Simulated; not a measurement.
The cell is Y3InN4, ordered on the wurtzite lattice (Pmm2) with 8 atoms a cell (no longer in that coordination); cell and atoms were relaxed with r2SCAN. It is orthorhombic, Pmm2 (No. 25); a = 3.943 Å, b = 4.878 Å, c = 6.887 Å in the conventional setting, 16.56 Å³ an atom. In has 5 N at 2.24–2.44 Å; Y has 5 N at 2.30–2.44 Å; Y has 5 N at 2.26–2.44 Å; Y has 5 N at 2.25–2.44 Å; N has 3 Y at 2.25–2.26 Å and 2 In at 2.44 Å; N has 5 Y at 2.31–2.44 Å; N has 2 In at 2.28 Å and 3 Y at 2.32–2.44 Å; N has 1 In at 2.24 Å and 4 Y at 2.30–2.44 Å.

4 runs of the program on this cell differ in the functional (and in the settings that go with it). Levels are in eV from each run's valence top; v1 is the last filled band, c1 the first empty one.

Run A, mean stress 0.0 GPa (compression positive):
```tsv
point	v2	v1	c1	c2
Γ	-0.54	0.00	1.14	3.06
X	-0.55	-0.46	2.18	2.61
S	-0.79	-0.10	3.47	3.66
```

Run B, mean stress +1.7 GPa (compression positive):
```tsv
point	v2	v1	c1	c2
Γ	-0.53	0.00	0.81	2.61
X	-0.54	-0.45	1.79	2.22
S	-0.76	-0.14	3.08	3.26
```

Run C, mean stress -1.2 GPa (compression positive):
```tsv
point	v2	v1	c1	c2
Γ	-0.62	-0.03	2.37	4.47
X	-0.66	-0.56	3.51	3.95
S	-0.99	0.00	4.86	5.02
```

Run D, mean stress -1.2 GPa (compression positive):
```tsv
point	v2	v1	c1	c2
Γ	-0.61	-0.04	1.70	3.75
X	-0.64	-0.55	2.80	3.24
S	-0.96	0.00	4.14	4.31
```

Question: Match the runs to PBE, r2SCAN, HSE06, PBE0.

Answer: A is r2SCAN, B is PBE, C is PBE0, D is HSE06. In order of the gap: PBE 0.81, r2SCAN 1.14, HSE06 1.70, PBE0 2.37 eV. The stress vanishes for r2SCAN, which relaxed the cell.

No spin polarisation and no zero-point or thermal motion; the cell was built from a prototype and may be hypothetical.

No spin-orbit coupling is included; it can move band edges with weight on the heavy atoms by tenths of an eV.

The stress of a hybrid is loosely converged in these runs.

The meshes of the hybrids are coarse, so their gaps aren't converged to the digits shown.

Wall times with 8 atoms in the input: PBE band structure, 21 s on 2 threads; r2SCAN single point, 29 s on 2 threads; PBE0 single point, 35 s on one NVIDIA H100 GPU, with 2 threads; HSE06 single point, 43 s on one NVIDIA H100 GPU, with 2 threads; r2SCAN relaxation, 1.8 min on 2 threads; PBE relaxation, 1.9 min on 2 threads. They ran on 2 threads of AMD EPYC 7R13 (Zen 3), plus one NVIDIA H100 GPU for 2 of the runs. Each time covers all that its run computed. The hosts were shared, so the times are rough. The program was a development build.
